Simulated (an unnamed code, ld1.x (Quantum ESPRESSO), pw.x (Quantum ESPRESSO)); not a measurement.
## From atom to crystal: TM potential for lithium

ld1.x (Quantum ESPRESSO) 7.5 input, shortened:

```
&input
   title='Li', zed=3., rel=1, dft='PBE', iswitch=3,
   config='[He] 2s1 2p0 3d-2'
 /
 &inputp
   pseudotype=2, tm=.true., lloc=0,
   nlcc=.false.
 /
3
2P  2  1   0.00   0.00  4.20  4.20  0.0
3D  3  2  -2.00   0.40  4.55  4.55  0.0
2S  1  0   1.00   0.00  3.45  3.45  0.0
 &test
   configts(1)='2s1 2p0'
 /
```

Atomic tests: cutoffs needed: 6 Ry and 6 Ry (the cutoffs (Ry, on a coarse ladder) from which the occupation-weighted sum of valence levels, in a spherical-Bessel basis at the reference potential, stays within 10 and 1 mRy of its value at 400 Ry); ghost test: no extra level below or beside the all-electron valence levels (p, d, s, f tested) (spherical-Bessel basis up to 400 Ry, 20 bohr box); largest excitation error: +4.5 meV (all-electron minus pseudo) for 2s0.5 2p0, out of 2 test configurations.

Crystal test: bcc Li in pw.x 7.5, no spin, 13³ k-points, Fermi–Dirac smearing 0.01 Ry, cutoffs 35/140 Ry. The reference is all-electron LAPW (unnamed code) with the same functional, mesh and smearing; V0 and B0 come from Birch–Murnaghan fits to the pressures at five volumes. Errors are pseudo minus all-electron; Δ is the rms difference of the E(V) curves that follow from these fits, minima aligned, over ±6 % about the mean V0. Mesh and smearing are coarse, so the numbers serve the comparison and aren't converged zero-temperature values; the lattice is a test structure that the element need not adopt.

| V (Å³/atom) | P all-electron (GPa) | P pseudo (GPa) |
| --- | --- | --- |
| 19.352 | 0.71 | -0.55 |
| 19.862 | 0.30 | -0.84 |
| 20.371 | -0.05 | -1.10 |
| 20.880 | -0.38 | -1.33 |
| 21.390 | -0.67 | -1.54 |

All-electron: a0 = 3.436 Å (V0 = 20.29 Å³/atom), B0 = 13.8 GPa.

Pseudopotential: mean pressure error (GPa): -1.06. The pressure does not cross zero within the volumes sampled, so no fit is given. The largest radius (4.55 bohr) exceeds half the bond length (2.82 bohr), so the spheres overlap, which is one possible source of error among others. This is a poor potential for the solid.

Q: At the middle volume, how do free energy and pressure move when the wave cutoff is lowered (ecutrho kept at four times it)?

A:

```
cutoff (Ry)  shift of F (meV/atom)  shift of P (GPa)
         16                   +0.2             +0.00
         21                   +0.0             -0.00
         28                   +0.0             +0.00
```

The run at the middle volume (84 k-points, 6 iterations) took about 3.6 s on one core of a shared host (Neoverse-V1, 32 threads, 247 GiB, load 26).
